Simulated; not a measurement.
## What a trial cell of KW3 relaxes into

The calculation used DFT PBE, scalar-relativistic, plane waves, PAW. Cutoff 420 eV, Γ-centred k mesh, Gaussian smearing, no spin polarisation in the final step.

KW3 was placed on the anti-Na3As structure type (P6_3/mmc, No. 194), with K in place of As, W in place of Na, at a guessed volume.

```
K W
1.0
     5.05982    0.00000    0.00000
    -2.52991    4.38194    0.00000
     0.00000    0.00000    8.83964
K W
2 6
Direct
  0.33333 0.66667 0.25000
  0.66667 0.33333 0.75000
  0.00000 0.00000 0.25000
  0.00000 0.00000 0.75000
  0.33333 0.66667 0.58330
  0.66667 0.33333 0.08330
  0.33333 0.66667 0.91670
  0.66667 0.33333 0.41670
```

Cell and atoms relax at zero pressure; the relaxation can't lower the symmetry of the start. After a coarse first stage the cell is made exact in the group found at 0.06 Å.

Formation energies are uncorrected and refer to the elements' standard structures at the same level.

Q: Describe the relaxed structure.

A: It keeps P6_3/mmc (No. 194). The result has the Na3As structure. Conventional cell: a = 4.807 Å, c = 7.741 Å. K has 5 W at 2.67–2.78 Å and 6 W at 3.02 Å; W on Wyckoff site b (2 atoms of the primitive cell) has 3 K at 2.78 Å and 6 W at 3.02 Å; W on Wyckoff site f (4 atoms of the primitive cell) has 1 W at 2.40 Å, 1 K at 2.67 Å, 3 K at 3.02 Å and 6 W at 3.02–3.14 Å.

Space group P6_3/mmc (No. 194). a = 4.807 Å, b = 4.807 Å, c = 7.741 Å, α = 90.00°, β = 90.00°, γ = 120.00°
| atom | site | symmetry | x | y | z |
| --- | --- | --- | --- | --- | --- |
| K | 2c | -6m2 | 0.3333 | 0.6667 | 0.2500 |
| W | 2b | -6m2 | 0.0000 | 0.0000 | 0.2500 |
| W | 4f | 3m. | 0.3333 | 0.6667 | 0.5948 |

Q: What are its volume, energy, density and gap?

A: The volume per atom is 19.36 Å³. The density is 12.66 g/cm³. The energy over the elements is 2.52 eV/atom. The gap on the 12×12×6 mesh is 0 eV (a metal).

The final run used a 12×12×6 mesh on its 8-atom cell and 0.10 eV smearing. The k mesh leaves about 4 meV/atom of noise in metals. Spin–orbit coupling is left out. A structure relaxed within its symmetry needn't be a true minimum.

Cost: 3 runs of about 5.1 core-minutes in all, on Arm Neoverse V1 (shared hosts).